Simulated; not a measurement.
**Is this CsSb₂ structure a true minimum?**

The calculation used DFT PBE, scalar-relativistic, plane waves, PAW. Plane waves to 420 eV, a k mesh through Γ of 12×12×8 on the computed 3-atom cell and Gaussian smearing (0.10 eV); no spin polarisation.

The cell below (3 atoms, P6/mmm (No. 191)) is relaxed within its symmetry. It is a trial structure, and others of CsSb₂ can lie lower.

```yaml
crystal:
  lattice:
    - [5.16294, 0.00000, 0.00000]
    - [-2.58147, 4.47124, 0.00000]
    - [0.00000, 0.00000, 5.94477]
  atoms:
    - { symbol: Cs, position: [0.00000, 0.00000, 0.00000] }
    - { symbol: Sb, position: [0.33333, 0.66667, 0.50000] }
    - { symbol: Sb, position: [0.66667, 0.33333, 0.50000] }
```

For the test a repeat of it with 6 atoms was strained at random by about 1.5 %, the atoms were moved at random (σ = 0.05 Å), and all was relaxed without symmetry on a coarse k mesh with 0.1 eV smearing.

The k mesh leaves about 4 meV/atom of noise in metals. Spin–orbit coupling is left out.

Question: Is the structure stable against such a distortion?

Answer: It returns to P6/mmm (No. 191), within 1 meV/atom of the start's energy. No instability shows in this cell, though one random start can't exclude a very soft mode.

Cost: 3 runs of about 7.3 core-minutes in all, on Arm Neoverse V1 (shared hosts).